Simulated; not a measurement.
Theory: DFT PBE, scalar-relativistic, plane waves, PAW. All cells share a 420 eV cutoff and Γ-centred k meshes spaced at most about 0.3 Å⁻¹ (about 0.25 or finer for metals, 2π included). Collinear spin in cells that started with moments and kept them past the coarse steps, no spin elsewhere.

Each of these unrelaxed guesses is relaxed in cell and atoms within its symmetry. A guess keeps its type if space group and coordination stay and the shape of the cell changes little (axis ratios within about 15 %, angles within 6°); the volume may change.

1. Sn2Te3Se

Space group R-3m:H (No. 166). a = 6.581 Å, b = 6.581 Å, c = 15.526 Å, α = 90.00°, β = 90.00°, γ = 120.00°
| atom | site | symmetry | x | y | z |
| --- | --- | --- | --- | --- | --- |
| Sn | 6c | 3m | 0.3333 | 0.6667 | 0.2935 |
| Te | 9d | .2/m | 0.8333 | 0.1667 | 0.1667 |
| Se | 3a | -3m | 0.0000 | 0.0000 | 0.0000 |

2. Zr3GeMo (collinear spin from parallel moments)

Space group P4/mmm (No. 123). a = 4.428 Å, b = 4.428 Å, c = 4.362 Å, α = 90.00°, β = 90.00°, γ = 90.00°
```json
{"atom": "Zr", "site": "2f", "symmetry": "mmm.", "x": "0.5000", "y": "0.0000", "z": "0.0000"}
{"atom": "Zr", "site": "1c", "symmetry": "4/mmm", "x": "0.5000", "y": "0.5000", "z": "0.0000"}
{"atom": "Ge", "site": "1d", "symmetry": "4/mmm", "x": "0.5000", "y": "0.5000", "z": "0.5000"}
{"atom": "Mo", "site": "1b", "symmetry": "4/mmm", "x": "0.0000", "y": "0.0000", "z": "0.5000"}
```

3. Be2ZnTe2Se

Space group P-4m2 (No. 115). a = 3.611 Å, b = 3.611 Å, c = 9.889 Å, α = 90.00°, β = 90.00°, γ = 90.00°
```
atom  site  symmetry       x       y       z
  Be    2g      2mm. 0.5000  0.0000  0.7962
  Zn    1b      -4m2  0.5000  0.5000  0.0000
  Te    2g      2mm. 0.5000  0.0000  0.3395
  Se    1a      -4m2  0.0000  0.0000  0.0000
```

4. LiZrN

Space group P-6m2 (No. 187). a = 3.627 Å, b = 3.627 Å, c = 3.637 Å, α = 90.00°, β = 90.00°, γ = 120.00°
```csv
atom,site,symmetry,x,y,z
Li,1b,-6m2,0.0000,0.0000,0.5000
Zr,1e,-6m2,0.6667,0.3333,0.0000
N,1d,-6m2,0.3333,0.6667,0.5000
```

Task: Which keep their type?

Result: Guesses 2 and 4 keep their type.

```csv
guess,kept,start group,end group,V start (Å³/atom),V end,"b/a and c/a, end over start",nearest neighbours start,nearest neighbours end
1,no,R-3m,R-3m,32.3,33.3,"1.00, 0.59","Se 6, Sn 16, Te 6","Se 6, Sn 4, Te 4"
2,yes,P4/mmm,P4/mmm,17.1,25.6,"1.00, 1.02","Ge 2, Mo 12, Zr 2/6","Ge 2, Mo 12, Zr 2/6"
3,no,P-4m2,P-4m2,21.5,25.8,"1.00, 1.21","Be 8, Se 8, Te 4, Zn 8","Be 5, Se 4, Te 5, Zn 4"
4,yes,P-6m2,P-6m2,13.8,10.5,"1.00, 1.02","Li 3, N 3, Zr 12","Li 3, N 3, Zr 12"
```

Neighbours count within 15 % of an atom's shortest distance; end groups are read at 0.02 Å (0.05 Å in metals).

Weakly bound directions are ill-defined at this level, which has no dispersion term (Be2ZnTe2Se P-4m2). These runs have no spin–orbit coupling, which can matter for Te. Another magnetic order may lie lower. Cells relaxed within their symmetry can be saddle points.

In counts of neighbours, a slash parts the counts of unlike sites.

Timing: 4 of the runs behind this (PBE cell relaxation; inputs of 3 to 6 atoms) needed 2.1 to 10 min of wall time each, on one thread of various AMD EPYC and Intel Xeon processors. Launch command: `dft run input.yaml --threads 1 --pin off --max-ram 2560MiB --backend cpu --events-out ev --progress --plain --runs-dir out`. The hosts were shared, and the program was a development build.
